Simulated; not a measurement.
Computed with DFT PBE, scalar-relativistic, plane waves, PAW, and for the lanthanide a 4f-in-core norm-conserving potential. Settings: cutoff 690 eV, Γ-centred meshes spaced at most about 0.3 Å⁻¹, and about 0.25 Å⁻¹ or finer for metals (2π included), Gaussian smearing. No spin polarisation.

Temperature and zero-point effects are left out.

Two forms of SmS were relaxed alike.

A.

```yaml
crystal:
  lattice:
    - [3.46962, 0.00000, 0.00000]
    - [0.00000, 3.46962, 0.00000]
    - [0.00000, 0.00000, 3.46962]
  atoms:
    - { symbol: Sm, position: [0.50000, 0.50000, 0.50000] }
    - { symbol: S, position: [0.00000, 0.00000, 0.00000] }
```

B.

```yaml
crystal:
  lattice:
    - [0.00000, 3.12955, 3.12955]
    - [3.12955, 0.00000, 3.12955]
    - [3.12955, 3.12955, 0.00000]
  atoms:
    - { symbol: Sm, position: [0.75000, 0.75000, 0.75000] }
    - { symbol: S, position: [0.00000, 0.00000, 0.00000] }
```

Question: Which is lower in energy, and by how much?

Answer: A is lower, by 133 meV/atom. A has the caesium chloride type, space group Pm-3m (No. 221), 20.9 Å³/atom and no gap on its mesh; B has the zinc blende type, space group F-43m (No. 216), 30.7 Å³/atom and no gap. Counting S atoms around Sm (those within 1.25 times the shortest such distance or 1.15 times the sum of covalent radii, 1.27 where that leaves under three), A has Sm 8 and B has Sm 4. The denser one is the lower, and pressure would at first widen the difference. In A, Sm is surrounded by 8 S at 3.00 Å and 6 Sm at 3.47 Å; around S lie 8 Sm at 3.00 Å and 6 S at 3.47 Å. In B, around Sm lie 4 S at 2.71 Å; around S lie 4 Sm at 2.71 Å. Both come from invented guesses. The lowest form computed isn't among them: it has the rock salt type, space group Fm-3m (No. 225), 22.6 Å³/atom and lies 0.32 eV/atom below the best shown.

In Pm-3m, F-43m an odd number of valence electrons (the lanthanide is held trivalent, its 4f shell in the core) allows no gap without spin; another valence of the lanthanide, a larger cell or a magnetic state could open one. Cells relaxed within their symmetry can be saddle points. Some types were kept out of the candidates beforehand, so the set may lack a known form.

The lanthanide is trivalent by construction, without f bands, f moments or other valences.
